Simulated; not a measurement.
Write the native input for the program that does the following.

| Item | Value |
| --- | --- |
| Task | band structure |
| Functional | r2SCAN0 |
| Potentials or basis | built-in PAW |
| Cutoff | 500 eV (not typed: the program's choice for these potentials) |
| k mesh | 6 × 6 × 6 |
| Occupations | fermi-dirac, width 0.05 eV |
| Spin | no spin polarisation |
| Path | [["G", "X", "L", "T", "W", "R", "X1", "Z", "G", "Y", "S", "W"], ["L1", "Y"], ["Y1", "Z"]] |
| Points for each segment of the path | 4 |

The system is HfC.

```
Hf C
1.0
    -1.39667    2.49718    1.84734
     1.39667   -2.49718    1.84734
     1.39667    2.49718   -1.84734
Hf C
1 1
Direct
  0.98471 0.98471 0.00000
  0.67945 0.17945 0.50000
```

The cell was built by a generator and needn't be a form met in nature.

The input as run:

input

```
crystal:
  lattice:
    - [-1.39667323, 2.49718051, 1.84733673]
    - [1.39667323, -2.49718051, 1.84733673]
    - [1.39667323, 2.49718051, -1.84733673]
  atoms:
    - { symbol: Hf, position: [0.98471183, 0.98471183, 0.0] }
    - { symbol: C, position: [0.67945483, 0.17945483, 0.5] }
hamiltonian:
  xc: r2scan0
  pseudopotentials: { kind: paw }
kpoints:
  mp_grid: { grid: [6, 6, 6] }
  band_path:
    path:
      - [[0.0, 0.0, 0.0], [0.3282041416, -0.3282041416, -0.3282041416], [0.2150186852, -0.4413895981, -0.2150186852], [0.0, -0.5, 0.0], [-0.25, -0.25, -0.25], [0.0, 0.0, -0.5], [-0.3282041416, 0.3282041416, -0.6717958584], [-0.5, 0.5, -0.5], [0.0, 0.0, 0.0], [-0.3868145435, -0.3868145435, 0.3868145435], [-0.5, 0.0, 0.0], [-0.25, -0.25, -0.25]]
      - [[-0.2150186852, -0.5586104019, 0.2150186852], [-0.3868145435, -0.3868145435, 0.3868145435]]
      - [[-0.6131854565, 0.3868145435, -0.3868145435], [-0.5, 0.5, -0.5]]
    npoints: 4
scf:
  occupations: { method: fermi_dirac, width: 0.05 }
  n_extra_bands: 6
output:
  forces: true
  stress: true
  eigenvalues: true
  fatbands: false
  write_density: true
  write_potential: true
  elf: true
  volumetric_format: npy
```

Results of the run:

```json
{"Pressure": "65.0 GPa", "Largest force": "11.738 eV/Å", "Band gap on the k mesh": "1.90 eV, indirect (least direct gap 2.29 eV)", "Band gap along the path": "1.71 eV, indirect (least direct gap 2.15 eV)"}
```

Caveat: the k mesh is coarse (spacing up to 0.47 Å⁻¹), so the values aren't converged, least of all with exact exchange; the pressure on the cell as given is tens of GPa; the k mesh misses the band edges, so the gap on the mesh is wider than the one along the path; spin-orbit coupling is left out, which moves the levels of the heavy elements; the PAW data sets come from PBE, with cores solved anew for the run's functional, which leaves a small shift of forces and pressure; forces of over 1 eV/Å show positions far from the minimum, so gaps and moduli don't describe the material at rest; the thresholds are loose for stress.

Wall time 61 s on 1 × NVIDIA H100 80GB HBM3 with 2 threads of AMD EPYC 7R13 Processor (Zen 3), with other jobs on the host, peak memory 2.3 GiB.
